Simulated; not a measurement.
Theory: DFT PBE, scalar-relativistic, plane waves, PAW. All cells share a 420 eV cutoff and Γ-centred k meshes spaced at most about 0.3 Å⁻¹ (about 0.25 or finer for metals, 2π included). Collinear spin in cells that started with moments and kept them past the coarse steps, no spin elsewhere.

All energies are static (0 K, no zero-point motion).

Two forms of Y3Co were relaxed alike.

A. (site moments Co 0.6 μB)

```xyz
4
Lattice="4.6383 0.0000 0.0000 0.0000 4.6383 0.0000 0.0000 0.0000 4.6383" Properties=species:S:1:pos:R:3 pbc="T T T"
Y     0.0000    2.3191    2.3191
Y     2.3191    0.0000    2.3191
Y     2.3191    2.3191    0.0000
Co    0.0000    0.0000    0.0000
```

B. (site moments Co 1.2 μB)

```xyz
4
Lattice="0.0000 3.6849 3.6849 3.6849 0.0000 3.6849 3.6849 3.6849 0.0000" Properties=species:S:1:pos:R:3 pbc="T T T"
Y     1.8425    1.8425    1.8425
Y     5.5274    5.5274    5.5274
Y     3.6849    3.6849    3.6849
Co    0.0000    0.0000    0.0000
```

**Question.** Which form is favoured at zero pressure, and by what margin per atom?

**Answer.** A is lower, by 33 meV/atom. A has the Cu3Au (L1_2) type, space group Pm-3m (No. 221), 24.9 Å³/atom and no gap on its mesh; B has the BiF3 (D0_3) type, space group Fm-3m (No. 225), 25.0 Å³/atom and no gap. Counting all near atoms (those within 1.25 times the shortest distance at each site; a plus sign parts nearer from farther groups), A has Y 12, Co 12 and B has Y 8+6, Co 8+6. Even the lower one lies +0.29 eV/atom against the reference forms of the elements (uncorrected), so neither is stable at this level. In A, Y is surrounded by 4 Co at 3.28 Å and 8 Y at 3.28 Å; Co has 12 Y at 3.28 Å. In B, Y on a site of symmetry -43m is surrounded by 4 Co at 3.19 Å, 4 Y at 3.19 Å and 6 Y at 3.68 Å; around Y on a site of symmetry m-3m lie 8 Y at 3.19 Å and 6 Co at 3.68 Å; around Co lie 8 Y at 3.19 Å and 6 Y at 3.68 Å. Both come from invented guesses. A third cell relaxed alike, in P6/mmm, lies 126 meV/atom below the lower of the two.

The magnetic state reached may not be the lowest. Cells relaxed within their symmetry can be saddle points. Some candidate types were left out of the draw beforehand, so a known form may be missing.

Time and hardware: 3 of the runs behind this (PBE cell relaxation; inputs of 4 atoms) took 2 to 4.1 min of wall time each, on one thread of Intel Xeon at 2.5 GHz (Skylake/Cascade Lake). Launch command: `dft run input.yaml --threads 1 --pin off --max-ram 2560MiB --backend cpu --events-out ev --progress --plain --runs-dir out`. The hosts were shared, so the times are rough. The program was a development build.
